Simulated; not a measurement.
A generator proposed this cell of InWSe3.

```cif
data_structure
_symmetry_space_group_name_H-M 'P6_3/mmc'
_symmetry_Int_Tables_number 194
_cell_length_a 6.8405
_cell_length_b 6.8405
_cell_length_c 5.7288
_cell_angle_alpha 90.000
_cell_angle_beta 90.000
_cell_angle_gamma 120.000
_cell_volume 232.15
loop_
_atom_site_label
_atom_site_type_symbol
_atom_site_symmetry_multiplicity
_atom_site_Wyckoff_symbol
_atom_site_fract_x
_atom_site_fract_y
_atom_site_fract_z
_atom_site_occupancy
In1 In 2 d 0.33333 0.66667 0.75000 1
W1 W 2 a 0.00000 0.00000 0.00000 1
Se1 Se 6 h 0.15450 0.84550 0.25000 1
```

Method: DFT PBE, scalar-relativistic, plane waves, PAW. Settings: cutoff 420 eV, Γ-centred mesh 3×3×4 on the computed 10-atom cell, Gaussian smearing of 0.10 eV; no spin polarisation.

Formation energies are uncorrected and refer to the elements' standard structures at the same level.

**Question.** How far from equilibrium is it?

**Answer.** The pressure is 25.1 GPa (the mean over three directions, positive in compression), the largest force is 6.00 eV/Å, and the energy is +0.28 eV/atom against the elements. The shortest distance is 2.32 Å.

**Question.** How much does it gain on relaxing, and where does it end?

**Answer.** Relaxing gains about 0.47 eV/atom (the start's value is from the coarse mesh, so the gain is rough) in 12 ionic steps and ends at −0.19 eV/atom on the finer mesh. The symmetry stays P6_3/mmc (No. 194). The end has the hexagonal perovskite (2H) type. The volume per atom grows by 9.7 %, from 23.2 to 25.5 Å³. The shortest distance goes from 2.32 Å (W–Se) to 2.56 Å (W–Se). Conventional cell: a = 7.167 Å, c = 5.726 Å. Around In lie 12 Se at 3.50–3.58 Å; W is surrounded by 6 Se at 2.56 Å and 2 W at 2.86 Å; Se is surrounded by 2 W at 2.56 Å, 8 Se at 3.49–3.68 Å and 4 In at 3.50–3.58 Å.

The last run used a 6×6×8 mesh (in the run's order of axes) for its 10-atom cell and Gaussian smearing of 0.10 eV. These runs have no spin–orbit coupling, which can matter for W. The reference form of Se is held partly by dispersion forces, which this level lacks. The relaxation can't lower the symmetry of the start. Symmetry constrained the relaxation, so the result can be a saddle point.

Wall time of the runs with 10 atoms in the input, where recorded: PBE single point (2 runs), 12 to 40 s each; PBE cell relaxation (2 runs), 1.7 to 3.8 min each. They ran on one thread of Arm Neoverse V2. Launch command: `dft run input.yaml --threads 1 --pin off --max-ram 2560MiB --backend cpu --events-out ev --progress --plain --runs-dir out`. This isn't a like-for-like benchmark. The hosts were shared, and the program was a development build.
